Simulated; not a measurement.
The calculation used DFT PBE, scalar-relativistic, plane waves, PAW. Settings: cutoff 420 eV, Γ-centred meshes spaced at most about 0.3 Å⁻¹, and about 0.25 Å⁻¹ or finer for metals (2π included), Gaussian smearing. No spin polarisation.

These are static total energies at zero pressure.

Two relaxed structures of BiSb₂O₂:

A.

```cif
data_structure
_symmetry_space_group_name_H-M 'P-3m1'
_symmetry_Int_Tables_number 164
_cell_length_a 3.8211
_cell_length_b 3.8211
_cell_length_c 8.2946
_cell_angle_alpha 90.000
_cell_angle_beta 90.000
_cell_angle_gamma 120.000
_cell_volume 104.88
loop_
_atom_site_label
_atom_site_type_symbol
_atom_site_symmetry_multiplicity
_atom_site_Wyckoff_symbol
_atom_site_fract_x
_atom_site_fract_y
_atom_site_fract_z
_atom_site_occupancy
Sb1 Sb 2 d 0.33333 0.66667 0.31859 1
Bi1 Bi 1 a 0.00000 0.00000 0.00000 1
O1 O 2 d 0.33333 0.66667 0.59854 1
```

B.

```cif
data_structure
_symmetry_space_group_name_H-M 'I4/mmm'
_symmetry_Int_Tables_number 139
_cell_length_a 3.8061
_cell_length_b 3.8061
_cell_length_c 14.0567
_cell_angle_alpha 90.000
_cell_angle_beta 90.000
_cell_angle_gamma 90.000
_cell_volume 203.63
loop_
_atom_site_label
_atom_site_type_symbol
_atom_site_symmetry_multiplicity
_atom_site_Wyckoff_symbol
_atom_site_fract_x
_atom_site_fract_y
_atom_site_fract_z
_atom_site_occupancy
Sb1 Sb 4 e 0.50000 0.50000 0.16074 1
Bi1 Bi 2 a 0.00000 0.00000 0.00000 1
O1 O 4 d 0.00000 0.50000 0.25000 1
```

Problem. Which form is favoured at zero pressure, and by what margin per atom?

Solution. B is lower, by 105 meV/atom. A has space group P-3m1 (No. 164), 21.0 Å³/atom and no gap on its mesh; B has space group I4/mmm (No. 139), 20.4 Å³/atom and no gap. The shortest distance is 2.31 Å (Sb–O) in A and 2.28 Å (Sb–O) in B. The denser one is the lower, and pressure would at first widen the difference. In A, around Sb lie 4 O at 2.31–2.32 Å and 3 Bi at 3.44 Å; Bi has 6 Sb at 3.44 Å and 6 Bi at 3.82 Å; around O lie 4 Sb at 2.31–2.32 Å and 3 O at 2.75 Å. In B, around Sb lie 4 O at 2.28 Å and 4 Bi at 3.51 Å; around Bi lie 8 Sb at 3.51 Å, 4 Bi at 3.81 Å and 8 O at 4.00 Å; O is surrounded by 4 Sb at 2.28 Å, 4 O at 2.69 Å, 4 O at 3.81 Å and 4 Bi at 4.00 Å. Both come from invented guesses.

Spin–orbit coupling, which can matter for Bi and Sb, is left out. In P-3m1, I4/mmm an odd number of electrons in the primitive cell allows no gap without spin; a larger cell or a magnetic state could open one. Cells relaxed within their symmetry can be saddle points.
